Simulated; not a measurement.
ZrTiO4 on the sites of tetragonal HfO2 (relaxed group P2_1/m) (no longer in that coordination) was put through the program (plane waves). The cell was relaxed beforehand with r2SCAN.

The cell given to it:
```
CELL_PARAMETERS angstrom
5.27531 0.00000 -0.58952
0.00000 3.41908 0.00000
-0.80597 0.00000 7.32226
ATOMIC_POSITIONS crystal
Zr 0.75189 0.75000 0.83280
Zr 0.24811 0.25000 0.16720
O 0.05874 0.25000 0.87330
O 0.55651 0.25000 0.86358
O 0.44349 0.75000 0.13642
O 0.94126 0.75000 0.12670
Ti 0.77892 0.75000 0.33648
Ti 0.22108 0.25000 0.66352
O 0.09107 0.25000 0.39577
O 0.61534 0.25000 0.36196
O 0.38466 0.75000 0.63804
O 0.90893 0.75000 0.60423
```

Main lines of the log:
```
scf.n_extra_bands = 7 over 48 filled bands (N_el = 96.0): the run solves 55 bands
Pseudopotential: Zr, paw, valence charge 12, recommended cutoff 420 eV
Pseudopotential: O, paw, valence charge 6, recommended cutoff 420 eV
Pseudopotential: Ti, paw, valence charge 12, recommended cutoff 420 eV
Crystal: 12 atoms, lattice volume = 130.445 Å³
Basis set: ecut = 420 eV, 2565 PW (Γ)
Bands: 55, of which v1, the nominal top of the filled ones, is band 48 counted from 1 (47 counted from 0)
Symmetry: 4 space group operations
Space group: P21/m (ITA 11)
k-points: 70 of 192
preconditioner: auto → Resta (q_TF=auto, 2.592 Å⁻¹)  ε∞=5.9  [insulator: Δε(μ)=2.833 eV  σ=0.020 eV  ℏωp=28.3 eV]
SCF 1 converged in 8 iterations: F = -17924.634419 eV  dr2 = 5.55e-8
Free energy (F): -17924.634419 eV
Fermi energy:    11.504736 eV
--- Per-component energies (eV) ---
  E_band       = -527.911641
  E_kinetic    = 2624.989344
  E_local      = -5521.116401
  E_nonlocal   = 541.133127
  E_hartree    = 1997.068113
  E_xc         = -1117.184900
  E_vxc        = -1390.393148
  E_paw        = -9260.365466
  E_vpaw       = -776.675310
  E_ewald      = -7189.178327
--- Forces (eV/Å), atoms counted from 1 ---
  atom   1  Zr      0.05056      0.00000    -0.01657
  atom   2  Zr    -0.05056      0.00000      0.01657
  atom   3  O     -0.02948      0.00000      0.07463
  atom   4  O     -0.00936      0.00000      0.09409
  atom   5  O       0.00936      0.00000    -0.09409
  atom   6  O       0.02948      0.00000    -0.07463
  atom   7  Ti      0.00968      0.00000    -0.03923
  atom   8  Ti    -0.00968      0.00000      0.03923
  atom   9  O       0.01273      0.00000    -0.06905
  atom  10  O     -0.06599      0.00000      0.07474
  atom  11  O       0.06599      0.00000    -0.07474
  atom  12  O     -0.01273      0.00000      0.06905
--- Stress (GPa, compression-positive) ---
        4.257199       0.000000      -0.065402
        0.000000       4.510275       0.000000
       -0.065401       0.000000       4.601940
  P = ⅓ Tr σ = 4.4565 GPa (44.565 kbar)
--- Band table (eV; the first three rows and the last of 70) ---
  k-point 0: bands = […, 9.1638, 9.4209, 9.5311, 9.6625, 9.7170, 10.0172, 13.0351, 13.1619, 13.2940, 13.6364, …]
  k-point 1: bands = […, 9.2231, 9.3955, 9.4923, 9.5332, 9.6061, 9.9177, 13.0774, 13.2938, 13.3675, 13.7162, …]
  k-point 2: bands = […, 9.1729, 9.2645, 9.3695, 9.4948, 9.6020, 9.7894, 13.0894, 13.4612, 13.4649, 13.7780, …]
  k-point 69: bands = […, 8.8194, 8.8194, 9.4697, 9.4697, 9.5667, 9.5667, 13.2251, 13.2251, 13.6505, 13.6505, …]
```

Question: Which of these blocks stood in the input: relax, gw, phonons, dielectric, magnetization (spin_orbit)?

Answer: None of them. A single point prints forces and stress when the output block asks for them.

Question: Which k mesh was typed?

Answer: 6×8×4, Γ-centred. The answer isn't unique; the calculation gave this one.

Question: How were the bands filled?

Answer: With smearing of width σ = 0.02 eV (Fermi-Dirac in this run).

Question: Which functional?

Answer: PBE. The compression on the r2SCAN cell fits PBE, which tends to larger cells. Close relatives of this functional can't be ruled out from these lines alone.

Wall time 15 s on 1 × NVIDIA H100 80GB HBM3 with 2 threads of AMD EPYC 7R13 Processor (Zen 3), on a shared host; peak host memory 1.2 GiB.

Spin-unpolarised throughout. Whether this structure exists isn't addressed.
